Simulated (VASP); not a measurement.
**Na2S in VASP: one cell, several levels of theory**

Na2S built on the antifluorite prototype, under +2.5 % equal strain in all directions is computed at one geometry. Runs: PBE, r2SCAN. The results are then set beside those of the unnamed code for the same cell.

Program: VASP 6.6.1. PAW datasets, plane waves. Spin-unpolarised throughout; all numbers are computed.

## 1. The system as given

The cell comes from an earlier relaxation with r2SCAN in another program.

Space group Fm-3m (No. 225), cubic; a = 6.674 Å in the conventional setting, 24.77 Å³ an atom. S has 8 Na at 2.89 Å; Na has 4 S at 2.89 Å.

Coordinates:

```cif
data_structure
_symmetry_space_group_name_H-M 'P 1'
_symmetry_Int_Tables_number 1
_cell_length_a 4.7190
_cell_length_b 4.7190
_cell_length_c 4.7190
_cell_angle_alpha 60.000
_cell_angle_beta 60.000
_cell_angle_gamma 60.000
_cell_volume 74.31
loop_
_atom_site_label
_atom_site_type_symbol
_atom_site_fract_x
_atom_site_fract_y
_atom_site_fract_z
_atom_site_occupancy
S1 S 0.00000 0.00000 0.00000 1
Na1 Na 0.25000 0.25000 0.25000 1
Na2 Na 0.75000 0.75000 0.75000 1
```

## 2. PBE

INCAR reads:

```
ENCUT = 520.000000
SIGMA = 0.020000
EDIFF = 1.00e-07
GGA = PE
PREC = Accurate
IBRION = -1
ISIF = 2
ISMEAR = -1
NBANDS = 17
NELM = 120
NSW = 0
LASPH = .TRUE.
LCHARG = .TRUE.
LELF = .TRUE.
LWAVE = .FALSE.
LREAL = .FALSE.
```

KPOINTS reads:

```
KPOINTS created by Atomic Simulation Environment
0
Gamma
8 8 8
0 0 0
```

KPOINTS_OPT reads:

```
special points
6
Reciprocal
0.0000000000 0.0000000000 0.0000000000 1
0.5000000000 0.0000000000 0.5000000000 1
0.6250000000 0.2500000000 0.6250000000 1
0.3750000000 0.3750000000 0.7500000000 1
0.5000000000 0.5000000000 0.5000000000 1
0.5000000000 0.2500000000 0.7500000000 1
```

POSCAR reads:

```
S  Na
 1.0000000000000000
     0.0000000000000000    3.3368182621000000    3.3368182621000000
     3.3368182621000000    0.0000000000000000    3.3368182621000000
     3.3368182621000000    3.3368182621000000    0.0000000000000000
 S   Na
   1   2
Cartesian
  0.0000000000000000  0.0000000000000000  0.0000000000000000
  1.6684091310500004  1.6684091310500004  1.6684091310500004
  5.0052273931500011  5.0052273931500011  5.0052273931500011
```

The run uses the recommended PBE PAW datasets (20 valence electrons a neutral cell).

Command:

```console
$ mpirun -np 1 vasp_std
```

Standard output, without the iteration lines:

```text
POSCAR found type information on POSCAR S Na
 POSCAR found :  2 types and       3 ions
 LDA part: xc-table for (Slater+PW92), standard interpolation
 POSCAR, INCAR and KPOINTS ok, starting setup
 FFT: planning ... GRIDC
 FFT: planning ... GRID_SOFT
 FFT: planning ... GRID
 WAVECAR not read
 entering main loop
 Start KPOINTS_OPT (optional k-point list driver)
k-point batch [1-6\6]
```

OSZICAR:

```text
N       E                     dE             d eps       ncg     rms          rms(c)
DAV:   1     0.145548376878E+03    0.14555E+03   -0.10157E+04   986   0.119E+03
DAV:   2     0.430249446418E+00   -0.14512E+03   -0.13990E+03  1075   0.319E+02
DAV:   3    -0.106319599370E+02   -0.11062E+02   -0.10998E+02  1182   0.881E+01
DAV:   4    -0.108289043761E+02   -0.19694E+00   -0.19667E+00  1222   0.128E+01
DAV:   5    -0.108330877060E+02   -0.41833E-02   -0.41828E-02  1263   0.182E+00    0.365E+00
DAV:   6    -0.100015436180E+02    0.83154E+00   -0.16972E+00  1323   0.541E+00    0.282E+00
DAV:   7    -0.995177678753E+01    0.49767E-01   -0.22513E-01  1147   0.193E+00    0.188E+00
DAV:   8    -0.996184281909E+01   -0.10066E-01   -0.21651E-02  1064   0.110E+00    0.667E-01
DAV:   9    -0.996217713545E+01   -0.33432E-03   -0.78915E-04  1293   0.150E-01    0.814E-01
DAV:  10    -0.996347973299E+01   -0.13026E-02   -0.47224E-03  1027   0.373E-01    0.435E-01
DAV:  11    -0.996331570787E+01    0.16403E-03   -0.75396E-04  1144   0.113E-01    0.105E-01
DAV:  12    -0.996332003887E+01   -0.43310E-05   -0.48843E-05  1080   0.352E-02    0.219E-02
DAV:  13    -0.996332276419E+01   -0.27253E-05   -0.12338E-05  1148   0.170E-02    0.491E-03
DAV:  14    -0.996332337464E+01   -0.61046E-06   -0.11512E-06  1082   0.884E-03    0.117E-02
DAV:  15    -0.996332318548E+01    0.18916E-06   -0.11261E-07  1119   0.151E-03    0.583E-03
DAV:  16    -0.996332314648E+01    0.38999E-07   -0.95075E-08   861   0.167E-03
   1 F= -.99633231E+01 E0= -.99633231E+01  d E =-.245731E-11
       N       E                     dE             ncg
DAV:   1     0.163018882752E+03   -0.39000E+04      204
DAV:   2    -0.693360439046E+03   -0.85638E+03      220
DAV:   3    -0.755445756836E+03   -0.62085E+02      243
DAV:   4    -0.756625506877E+03   -0.11798E+01      254
DAV:   5    -0.756648377286E+03   -0.22870E-01      254
DAV:   6    -0.756649226532E+03   -0.84925E-03      263
DAV:   7    -0.756649279170E+03   -0.52638E-04      287
DAV:   8    -0.756649280826E+03   -0.16564E-05      271
DAV:   9    -0.756649280897E+03   -0.70816E-07      215
```

The lines after F= are the extra pass for the points of KPOINTS_OPT, at fixed density; their E is not a total energy.

From OUTCAR:

```text
k-points           NKPTS =     29   k-points in BZ     NKDIM =     29   number of bands    NBANDS=     17

   NELECT =      20.0000    total number of electrons

   dimension x,y,z NGX =    36 NGY =   36 NGZ =   36
   dimension x,y,z NGXF=    72 NGYF=   72 NGZF=   72

  energy-cutoff  :      520.00
  volume of cell :       74.31
      direct lattice vectors                 reciprocal lattice vectors
     0.000000000  3.336818262  3.336818262    -0.149843342  0.149843342  0.149843342
     3.336818262  0.000000000  3.336818262     0.149843342 -0.149843342  0.149843342
     3.336818262  3.336818262  0.000000000     0.149843342  0.149843342 -0.149843342

 k-points in reciprocal lattice and weights: KPOINTS created by Atomic Simulation Env
   0.00000000  0.00000000  0.00000000       0.002
   0.12500000  0.00000000  0.00000000       0.016
   0.25000000  0.00000000  0.00000000       0.016
   0.37500000  0.00000000  0.00000000       0.016
   0.50000000  0.00000000  0.00000000       0.008
   0.12500000  0.12500000  0.00000000       0.012
   0.25000000  0.12500000  0.00000000       0.047
   0.37500000  0.12500000  0.00000000       0.047
[... 21 more k-points ...]

 E-fermi :   0.4091

 k-point     1 :       0.0000    0.0000    0.0000
  band No.  band energies     occupation
      1     -22.4316      2.00000
      2     -22.4316      2.00000
      3     -22.4316      2.00000
      4     -22.3876      2.00000
      5     -22.3875      2.00000
      6     -22.3875      2.00000
      7     -10.1205      2.00000
      8      -0.0565      2.00000
      9      -0.0565      2.00000
     10      -0.0565      2.00000
     11       2.2369      0.00000
     12       7.4792      0.00000
     13       7.4792      0.00000
     14       7.4792      0.00000
     15       9.1555      0.00000
     16       9.1555      0.00000
     17      10.8307      0.00000

 k-point     2 :       0.1250    0.0000    0.0000
  band No.  band energies     occupation
      1     -22.4305      2.00000
      2     -22.4301      2.00000
      3     -22.4301      2.00000
      4     -22.3900      2.00000
      5     -22.3893      2.00000
      6     -22.3893      2.00000
      7     -10.0911      2.00000
      8      -0.4102      2.00000
      9      -0.0763      2.00000
     10      -0.0763      2.00000
     11       2.6972      0.00000
     12       7.2348      0.00000
     13       7.5714      0.00000
     14       7.5714      0.00000
     15       8.7660      0.00000
     16       8.7660      0.00000
     17      10.3992      0.00000

 k-point     3 :       0.2500    0.0000    0.0000
  band No.  band energies     occupation
      1     -22.4271      2.00000
      2     -22.4255      2.00000
      3     -22.4255      2.00000
      4     -22.3965      2.00000
      5     -22.3943      2.00000
      6     -22.3943      2.00000
      7     -10.0188      2.00000
      8      -1.0022      2.00000
      9      -0.1226      2.00000
     10      -0.1226      2.00000
     11       3.5465      0.00000
     12       6.7456      0.00000
     13       7.4303      0.00000
     14       7.4303      0.00000
     15       8.8851      0.00000
     16       8.8851      0.00000
     17       9.9321      0.00000

 k-point     4 :       0.3750    0.0000    0.0000
  band No.  band energies     occupation
      1     -22.4217      2.00000
      2     -22.4186      2.00000
      3     -22.4186      2.00000
      4     -22.4051      2.00000
      5     -22.4017      2.00000
      6     -22.4017      2.00000
      7      -9.9443      2.00000
      8      -1.4415      2.00000
      9      -0.1669      2.00000
     10      -0.1669      2.00000
     11       4.2317      0.00000
     12       6.3214      0.00000
     13       7.0889      0.00000
     14       7.0889      0.00000
     15       9.8491      0.00000
     16       9.8491      0.00000
     17      10.0888      0.00000

[... the tables of k-points 5 to 29 left out ...]

  Total       -0.5606022     -0.5606022     -0.5606022     -0.0000000      0.0000000     -0.0000000
  in kB      -12.0875339    -12.0875339    -12.0875339     -0.0000000      0.0000000     -0.0000000
  external PRESSURE =     -12.0875339 kB  Pullay stress =       0.0000000 kB

 POSITION                                       TOTAL-FORCE (eV/Angst)
 -----------------------------------------------------------------------------------
      0.00000      0.00000      0.00000        -0.000000      0.000000     -0.000000
      1.66841      1.66841      1.66841         0.000000      0.000000      0.000000
      5.00523      5.00523      5.00523        -0.000000     -0.000000     -0.000000
 -----------------------------------------------------------------------------------
    total drift:                                0.000000      0.000000      0.000000

  FREE ENERGIE OF THE ION-ELECTRON SYSTEM (eV)
  ---------------------------------------------------
  free  energy   TOTEN  =        -9.9633231465 eV

  energy  without entropy=       -9.9633231465  energy(sigma->0) =       -9.96332315
```

Hardware: 1 MPI rank of Intel Xeon Platinum 8488C, shared host.

The levels at the points of KPOINTS_OPT are read from vasprun.xml.

Band energies at the special points (eV, zero at the top of v, the last band that the electrons fill by count):

```
point    v−1      v     c   c+1
    Γ   0.00   0.00  2.29  7.54
    X  -0.43  -0.43  3.81  5.82
    U  -0.87  -0.33  4.48  6.16
    K  -0.87  -0.33  4.48  6.16
    L  -0.13  -0.13  4.54  6.20
    W  -0.96  -0.54  4.74  6.92
```

The PBE gap is 2.29 eV, direct at Γ. The pressure is -1.21 GPa; the forces vanish within 0.01 eV/Å.

The maps below are laid out on this run's own conventional cell (a, b, c = 6.674, 6.674, 6.674 Å).

Density in a lattice plane of the grid's cell (edges 6.67 and 6.67 Å, at 0.250 of the third edge), which holds Na.

Ten even steps from '0' (0.03 e/Å³) to '9' (10.53 e/Å³):
```
000000000000000000000000
000000000000000000000000
000000100000000000100000
000014641000000014641000
000027972000000027972000
000014641000000014641000
000000100000000000100000
000000000000000000000000
000000000000000000000000
000000000000000000000000
000000000000000000000000
000000000000000000000000
000000100000000000100000
000014641000000014641000
000027972000000027972000
000014641000000014641000
000000100000000000100000
000000000000000000000000
000000000000000000000000
000000000000000000000000
```
Columns run along the first of these edges and rows up along the second, over one cell in 24 and 20 even steps from the bottom left corner. Atoms in the plane (fractional): Na at (0.25, 0.25), Na at (0.75, 0.75), Na at (0.25, 0.75), Na at (0.75, 0.25).

ELF in the same plane.

Values, 12 rows by 12 columns:
```
0.48 0.27 0.03 0.02 0.03 0.27 0.48 0.27 0.03 0.02 0.03 0.27
0.16 0.03 0.24 0.30 0.24 0.03 0.16 0.03 0.24 0.30 0.24 0.03
0.04 0.02 0.30 0.00 0.30 0.02 0.04 0.02 0.30 0.00 0.30 0.02
0.16 0.03 0.24 0.30 0.24 0.03 0.16 0.03 0.24 0.30 0.24 0.03
0.48 0.27 0.03 0.02 0.03 0.27 0.48 0.27 0.03 0.02 0.03 0.27
0.59 0.48 0.16 0.04 0.16 0.48 0.59 0.48 0.16 0.04 0.16 0.48
0.48 0.27 0.03 0.02 0.03 0.27 0.48 0.27 0.03 0.02 0.03 0.27
0.16 0.03 0.24 0.30 0.24 0.03 0.16 0.03 0.24 0.30 0.24 0.03
0.04 0.02 0.30 0.00 0.30 0.02 0.04 0.02 0.30 0.00 0.30 0.02
0.16 0.03 0.24 0.30 0.24 0.03 0.16 0.03 0.24 0.30 0.24 0.03
0.48 0.27 0.03 0.02 0.03 0.27 0.48 0.27 0.03 0.02 0.03 0.27
0.59 0.48 0.16 0.04 0.16 0.48 0.59 0.48 0.16 0.04 0.16 0.48
```
Columns run along the first of these edges and rows up along the second, over one cell in 12 and 12 even steps from the bottom left corner. Atoms in the plane (fractional): Na at (0.25, 0.25), Na at (0.75, 0.75), Na at (0.25, 0.75), Na at (0.75, 0.25).

Both are smooth fields of the valence electrons: close to the nuclei they are not physical.

The highest ELF values outside the cores: 0.87 in the shell around S, 0.9 Å from S.

## 3. Single point with r2SCAN

INCAR reads:

```
ENCUT = 520.000000
SIGMA = 0.010000
EDIFF = 1.00e-07
ALGO = Normal
METAGGA = R2SCAN
PREC = Accurate
IBRION = -1
ISIF = 2
ISMEAR = 0
NBANDS = 17
NELM = 120
NSW = 0
LASPH = .TRUE.
LCHARG = .TRUE.
LELF = .TRUE.
LWAVE = .FALSE.
LREAL = .FALSE.
```

KPOINTS is that of step 2.

KPOINTS_OPT is that of step 2.

POSCAR is that of step 2.

Command:

```console
$ mpirun -np 1 vasp_std
```

Printed to the terminal (iteration lines stand in OSZICAR):

```text
POSCAR found type information on POSCAR S Na
 POSCAR found :  2 types and       3 ions
 -----------------------------------------------------------------------------
|                                                                             |
|                                                                             |
|     You enforced a specific xc type in the INCAR file but a different       |
|     I HOPE YOU KNOW WHAT YOU ARE DOING!                                     |
|                                                                             |
 -----------------------------------------------------------------------------

 LDA part: xc-table for (None), standard interpolation
 POSCAR, INCAR and KPOINTS ok, starting setup
 FFT: planning ... GRIDC
 FFT: planning ... GRID_SOFT
 FFT: planning ... GRID
 WAVECAR not read
 entering main loop
 Start KPOINTS_OPT (optional k-point list driver)
k-point batch [1-6\6]
```

OSZICAR:

```text
N       E                     dE             d eps       ncg     rms          rms(c)
DAV:   1     0.141015935032E+03    0.14102E+03   -0.10485E+04   986   0.122E+03
DAV:   2    -0.996386715430E+01   -0.15098E+03   -0.14558E+03  1059   0.332E+02
DAV:   3    -0.215040051757E+02   -0.11540E+02   -0.11470E+02  1186   0.915E+01
DAV:   4    -0.217249197119E+02   -0.22091E+00   -0.22058E+00  1215   0.137E+01
DAV:   5    -0.217297035220E+02   -0.47838E-02   -0.47833E-02  1290   0.198E+00    0.370E+00
DAV:   6    -0.189052416134E+02    0.28245E+01   -0.15112E+00  1136   0.994E+00    0.363E+00
DAV:   7    -0.188971164397E+02    0.81252E-02   -0.51621E-01  1243   0.387E+00    0.222E+00
DAV:   8    -0.189228751234E+02   -0.25759E-01   -0.23077E-02  1063   0.131E+00    0.344E-01
DAV:   9    -0.189248102889E+02   -0.19352E-02   -0.10581E-02  1077   0.693E-01    0.392E-01
DAV:  10    -0.189254667141E+02   -0.65643E-03   -0.14909E-03  1149   0.364E-01    0.530E-01
DAV:  11    -0.189253319037E+02    0.13481E-03   -0.11123E-03  1236   0.256E-01    0.325E-02
DAV:  12    -0.189253357772E+02   -0.38735E-05   -0.28666E-05  1120   0.403E-02    0.218E-02
DAV:  13    -0.189253309397E+02    0.48375E-05   -0.67564E-06  1207   0.430E-02    0.116E-02
DAV:  14    -0.189253237474E+02    0.71923E-05   -0.10255E-05  1236   0.178E-02    0.125E-02
DAV:  15    -0.189253248013E+02   -0.10538E-05   -0.39337E-07  1082   0.515E-03    0.871E-03
DAV:  16    -0.189253256094E+02   -0.80816E-06   -0.84260E-08   862   0.208E-03    0.104E-03
DAV:  17    -0.189253256676E+02   -0.58221E-07   -0.49668E-09   601   0.530E-04
   1 F= -.18925326E+02 E0= -.18925326E+02  d E =-.642855E-12
       N       E                     dE             ncg
DAV:   1     0.112091672137E+03   -0.39510E+04      204
DAV:   2    -0.791739016426E+03   -0.90383E+03      220
DAV:   3    -0.856340380027E+03   -0.64601E+02      242
DAV:   4    -0.857584857498E+03   -0.12445E+01      270
DAV:   5    -0.857608757282E+03   -0.23900E-01      262
DAV:   6    -0.857609614365E+03   -0.85708E-03      279
DAV:   7    -0.857609669053E+03   -0.54687E-04      279
DAV:   8    -0.857609670617E+03   -0.15642E-05      271
DAV:   9    -0.857609670669E+03   -0.51913E-07      216
```

Parts of OUTCAR:

```text
k-points           NKPTS =     29   k-points in BZ     NKDIM =     29   number of bands    NBANDS=     17

   NELECT =      20.0000    total number of electrons

   dimension x,y,z NGX =    36 NGY =   36 NGZ =   36
   dimension x,y,z NGXF=    72 NGYF=   72 NGZF=   72

  energy-cutoff  :      520.00
  volume of cell :       74.31
      direct lattice vectors                 reciprocal lattice vectors
     0.000000000  3.336818262  3.336818262    -0.149843342  0.149843342  0.149843342
     3.336818262  0.000000000  3.336818262     0.149843342 -0.149843342  0.149843342
     3.336818262  3.336818262  0.000000000     0.149843342  0.149843342 -0.149843342

 k-points in reciprocal lattice and weights: KPOINTS created by Atomic Simulation Env
   0.00000000  0.00000000  0.00000000       0.002
   0.12500000  0.00000000  0.00000000       0.016
   0.25000000  0.00000000  0.00000000       0.016
   0.37500000  0.00000000  0.00000000       0.016
   0.50000000  0.00000000  0.00000000       0.008
   0.12500000  0.12500000  0.00000000       0.012
   0.25000000  0.12500000  0.00000000       0.047
   0.37500000  0.12500000  0.00000000       0.047
[... 21 more k-points ...]

 E-fermi :  -0.3252

 k-point     1 :       0.0000    0.0000    0.0000
  band No.  band energies     occupation
      1     -23.5655      2.00000
      2     -23.5651      2.00000
      3     -23.5651      2.00000
      4     -23.5247      2.00000
      5     -23.5243      2.00000
      6     -23.5243      2.00000
      7     -10.8476      2.00000
      8      -0.3673      2.00000
      9      -0.3673      2.00000
     10      -0.3673      2.00000
     11       2.4923      0.00000
     12       7.8362      0.00000
     13       7.8362      0.00000
     14       7.8369      0.00000
     15       9.3178      0.00000
     16       9.3178      0.00000
     17      11.1387      0.00000

 k-point     2 :       0.1250    0.0000    0.0000
  band No.  band energies     occupation
      1     -23.5642      2.00000
      2     -23.5639      2.00000
      3     -23.5636      2.00000
      4     -23.5267      2.00000
      5     -23.5263      2.00000
      6     -23.5259      2.00000
      7     -10.8182      2.00000
      8      -0.6920      2.00000
      9      -0.3860      2.00000
     10      -0.3860      2.00000
     11       2.9313      0.00000
     12       7.6114      0.00000
     13       7.9199      0.00000
     14       7.9205      0.00000
     15       8.9448      0.00000
     16       8.9449      0.00000
     17      10.6888      0.00000

 k-point     3 :       0.2500    0.0000    0.0000
  band No.  band energies     occupation
      1     -23.5611      2.00000
      2     -23.5598      2.00000
      3     -23.5594      2.00000
      4     -23.5329      2.00000
      5     -23.5310      2.00000
      6     -23.5306      2.00000
      7     -10.7457      2.00000
      8      -1.2706      2.00000
      9      -0.4300      2.00000
     10      -0.4299      2.00000
     11       3.7957      0.00000
     12       7.1028      0.00000
     13       7.6833      0.00000
     14       7.6836      0.00000
     15       9.1669      0.00000
     16       9.1672      0.00000
     17      10.2686      0.00000

 k-point     4 :       0.3750    0.0000    0.0000
  band No.  band energies     occupation
      1     -23.5563      2.00000
      2     -23.5535      2.00000
      3     -23.5531      2.00000
      4     -23.5409      2.00000
      5     -23.5378      2.00000
      6     -23.5374      2.00000
      7     -10.6712      2.00000
      8      -1.7138      2.00000
      9      -0.4723      2.00000
     10      -0.4722      2.00000
     11       4.5542      0.00000
     12       6.5676      0.00000
     13       7.2971      0.00000
     14       7.2974      0.00000
     15      10.1955      0.00000
     16      10.1959      0.00000
     17      10.5633      0.00000

[... the tables of k-points 5 to 29 left out ...]

  Total       -0.9635604     -0.9635604     -0.9635604      0.0000000     -0.0000000      0.0000000
  in kB      -20.7759970    -20.7759970    -20.7759970      0.0000000     -0.0000000      0.0000000
  external PRESSURE =     -20.7759970 kB  Pullay stress =       0.0000000 kB

 POSITION                                       TOTAL-FORCE (eV/Angst)
 -----------------------------------------------------------------------------------
      0.00000      0.00000      0.00000        -0.000000      0.000000     -0.000000
      1.66841      1.66841      1.66841        -0.000000      0.000000     -0.000000
      5.00523      5.00523      5.00523         0.000000     -0.000000      0.000000
 -----------------------------------------------------------------------------------
    total drift:                                0.000000      0.000000      0.000000

  FREE ENERGIE OF THE ION-ELECTRON SYSTEM (eV)
  ---------------------------------------------------
  free  energy   TOTEN  =       -18.9253256676 eV

  energy  without entropy=      -18.9253256676  energy(sigma->0) =      -18.92532567
```

Hardware: 1 MPI rank of Intel Xeon Platinum 8488C, shared host.

The levels at the points of KPOINTS_OPT are read from vasprun.xml.

Band energies at the special points (eV, zero at the top of v, the last band that the electrons fill by count):

```
point    v−1      v     c   c+1
    Γ   0.00   0.00  2.86  8.20
    X  -0.43  -0.43  4.15  6.55
    U  -0.85  -0.33  4.84  6.87
    K  -0.85  -0.33  4.84  6.87
    L  -0.12  -0.12  5.25  6.67
    W  -0.92  -0.53  5.07  7.62
```

The r2SCAN gap is 2.86 eV, direct at Γ. Pressure: -2.08 GPa; the forces vanish within 0.01 eV/Å.

## 4. Results

| level | gap (eV) | pressure (GPa) | unnamed code: gap (eV) | unnamed code: pressure (GPa) |
| --- | --- | --- | --- | --- |
| PBE | 2.29 | -1.21 | 2.30 | -1.21 |
| r2SCAN | 2.86 | -2.08 | 2.84 | -1.94 |

**Reading.** The gap spans 2.29 eV (PBE) to 2.86 eV (r2SCAN). At this one volume the pressure spans -2.1 GPa (r2SCAN) to -1.2 GPa (PBE): PBE wants the largest cell and r2SCAN the smallest. The two programs agree on the gap within 0.03 eV, far less than the spread between functionals. Each program uses its own PAW datasets and cutoff. VASP's cell holds 20 valence electrons and the unnamed code's 24.

Wall times with 3 atoms in the input: PBE single point, 30 s; r2SCAN single point, 99 s. They ran on one MPI rank of Intel Xeon Platinum 8488C. The times give a sense of scale, and aren't a controlled comparison. The machines were shared with other jobs, which can slow a run.
